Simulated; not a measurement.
Level of theory: DFT PBE, scalar-relativistic, plane waves, PAW. All cells share a 420 eV cutoff and Γ-centred k meshes spaced at most about 0.3 Å⁻¹ (about 0.25 or finer for metals, 2π included). Spin is collinear.

These are static total energies at zero pressure.

Two forms of TiIn4 were relaxed alike.

A. (parallel moments up to 1.0 μB)

```xyz
5
Lattice="5.4419 0.0000 0.0000 0.0000 5.4419 0.0000 0.0000 0.0000 5.4419" Properties=species:S:1:pos:R:3 pbc="T T T"
Ti    2.7209    2.7209    2.7209
In    0.0000    2.7209    2.7209
In    2.7209    0.0000    2.7209
In    2.7209    2.7209    0.0000
In    0.0000    0.0000    0.0000
```

B. (parallel moments up to 1.1 μB)

```xyz
5
Lattice="4.8922 0.0000 0.0000 -2.4461 4.2368 0.0000 0.0000 0.0000 6.3721" Properties=species:S:1:pos:R:3 pbc="T T T"
Ti    0.0000    0.0000    0.0000
In    0.0000    2.8245    1.6083
In    2.4461    1.4123    1.6083
In    2.4461    1.4123    4.7638
In    0.0000    2.8245    4.7638
```

Question: Which would you expect to be lower, and how large is the difference?

Answer: B is lower, by 142 meV/atom. A has space group Pm-3m (No. 221), 32.2 Å³/atom and no gap on its mesh; B has space group P6/mmm (No. 191), 26.4 Å³/atom and no gap. Counting all near atoms (those within 1.25 times the shortest distance at each site; a plus sign parts nearer from farther groups; a slash parts the counts of unlike sites), A has Ti 6, In 2/12+8 and B has Ti 12, In 3+5. The denser one is the lower, and pressure would at first widen the difference. Even the lower one lies +0.25 eV/atom against the reference forms of the elements (uncorrected), so neither is stable at this level. In A, around Ti lie 6 In at 2.72 Å; In on a site of symmetry 4/mmm has 2 Ti at 2.72 Å and 12 In at 3.85 Å; In on a site of symmetry m-3m is surrounded by 12 In at 3.85 Å. In B, Ti has 12 In at 3.25 Å; In is surrounded by 3 In at 2.82 Å, 2 In at 3.16–3.22 Å and 3 Ti at 3.25 Å. Both come from invented guesses. The lowest form computed isn't among them: it has space group Im-3m (No. 229), 27.9 Å³/atom and lies 211 meV/atom below the best shown.

The magnetic state reached may not be the lowest. Cells relaxed within their symmetry can be saddle points. Some structure types and database cells were kept out of the candidates from the start, so a known form may be missing.
